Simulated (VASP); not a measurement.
MoP:

```
CELL_PARAMETERS angstrom
0.00000 2.65266 2.65266
2.65266 0.00000 2.65266
2.65266 2.65266 0.00000
ATOMIC_POSITIONS crystal
Mo 0.50000 0.50000 0.50000
P 0.00000 0.00000 0.00000
```

The cell was built by a generator and needn't be a form met in nature.

- Program: VASP 6.6.1
- Task: relaxation of cell and atoms
- Functional: vdW-DF
- Potentials or basis: VASP PAW PBE potentials, release 64 (Mo_sv, P)
- Cutoff: 600 eV
- k mesh: 9 × 9 × 9
- Occupations: fermi-dirac, width 0.05 eV
- Spin: no spin polarisation

At the start: pressure -18.8 GPa; volume 18.67 Å³/atom.

**Question.** Where does the relaxation end?

**Answer.** Over 7 steps the energy falls by 192.3 meV/atom and the volume is 15.84 Å³/atom (-15.1 %); space group Fm-3m (No. 225, to 0.05 Å).

Step by step:
```
step  energy change (eV)  largest force (eV/Å)  pressure (GPa)  volume (Å³)
   1              0.0000                0.0000          -18.76        37.33
   2              0.1633                0.0000           41.22        26.73
   3             -0.3841                0.0000           -0.95        31.87
   4             -0.3847                0.0000           -0.20        31.73
   5             -0.3846                0.0000            0.35        31.62
   6             -0.3846                0.0000           -0.40        31.77
   7             -0.3847                0.0000            0.01        31.69
```

Final structure:
```cif
data_structure
_symmetry_space_group_name_H-M 'P 1'
_symmetry_Int_Tables_number 1
_cell_length_a 3.5520
_cell_length_b 3.5520
_cell_length_c 3.5520
_cell_angle_alpha 60.000
_cell_angle_beta 60.000
_cell_angle_gamma 60.000
_cell_volume 31.69
loop_
_atom_site_label
_atom_site_type_symbol
_atom_site_fract_x
_atom_site_fract_y
_atom_site_fract_z
_atom_site_occupancy
Mo1 Mo 0.50000 0.50000 0.50000 1
P1 P 0.00000 0.00000 0.00000 1
```

Caveat: the volume moved by over 15 % at a fixed basis, so the end points are rough; the PAW data sets were made with another functional, which shifts forces and pressure a little.

The vdW-DF cell relaxation behind this (2 atoms in its input) needed 5.8 min of wall time on one MPI rank of Intel Xeon Platinum 8488C (Sapphire Rapids). Launch command: `mpirun -np 1 vasp_std > vasp.out`. The host was shared, so the time is rough.
